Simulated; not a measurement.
# CaFeAsF: the cost of one run

Computed with an electronic-structure code (DFT PBE+U (U_eff = 4 eV on Fe 3d), scalar-relativistic, plane waves, PAW, unless a step's input says otherwise).

These runs use a low cutoff (300 eV) and a coarse mesh on purpose, to show what cheap settings give: their numbers aren't properties of the material.

## Step 1: The structure to begin with

The structure is tetragonal, space group P4/nmm (No. 129). Conventional cell: a = 3.877 Å, b = 3.877 Å, c = 8.585 Å, α = 90.00°, β = 90.00°, γ = 90.00°. Around Ca (site symmetry 4mm) lie 4 F at 2.28 Å. Around Fe (site symmetry -4m2) lie 4 As at 2.36 Å. Around As (site symmetry 4mm) lie 4 Fe at 2.36 Å. F (site symmetry -4m2) is surrounded by 4 Ca at 2.28 Å.

Structure file:

```cif
data_structure
_symmetry_space_group_name_H-M 'P 1'
_symmetry_Int_Tables_number 1
_cell_length_a 3.8774
_cell_length_b 3.8774
_cell_length_c 8.5855
_cell_angle_alpha 90.000
_cell_angle_beta 90.000
_cell_angle_gamma 90.000
_cell_volume 129.08
loop_
_atom_site_label
_atom_site_type_symbol
_atom_site_fract_x
_atom_site_fract_y
_atom_site_fract_z
_atom_site_occupancy
Ca1 Ca 0.50000 0.00000 0.13964 1
Ca2 Ca 0.00000 0.50000 0.86036 1
Fe1 Fe 0.00000 0.00000 0.50000 1
Fe2 Fe 0.50000 0.50000 0.50000 1
As1 As 0.50000 0.00000 0.65602 1
As2 As 0.00000 0.50000 0.34398 1
F1 F 0.00000 0.00000 0.00000 1
F2 F 0.50000 0.50000 0.00000 1
```

Starting moments: Fe 4.00 μB.

## Step 2: First run, at the start cell

input.yaml

```yaml
crystal:
  lattice:
    - [3.8774, 0.0, 0.0]
    - [0.0, 3.8774, 0.0]
    - [0.0, 0.0, 8.5855]
  atoms:
    - { symbol: Ca, position: [0.5, 0.0, 0.13964] }
    - { symbol: Ca, position: [0.0, 0.5, 0.86036] }
    - { symbol: Fe, position: [0.0, 0.0, 0.5], spin: 4.0 }
    - { symbol: Fe, position: [0.5, 0.5, 0.5], spin: 4.0 }
    - { symbol: As, position: [0.5, 0.0, 0.65602] }
    - { symbol: As, position: [0.0, 0.5, 0.34398] }
    - { symbol: F, position: [0.0, 0.0, 0.0] }
    - { symbol: F, position: [0.5, 0.5, 0.0] }
basis:
  ecutwfc: 300
  ecutrho_ratio: 4
kpoints:
  mp_grid: { grid: [4, 4, 2] }
hamiltonian:
  xc: pbe
  hubbard: { sites: [{ species: Fe, l: d, u_eff: 4.0 }] }
scf:
  occupations: { method: gaussian, width: 0.05 }
output:
  forces: true
  stress: true
  eigenvalues: true
  populations: true
  hubbard: { sites: [{ species: Fe, l: d }] }
magnetization:
  spin_polarized: true
```

Launch:

```
$ dft run input.yaml --threads 2 --pin off --max-ram 5120MiB --backend cpu --events-out ev --progress --plain --runs-dir out
```

What time and memory should one allow on 2 threads of Arm Neoverse V2, shared host?

About 1.9 min, with a peak of 0.95 GiB.
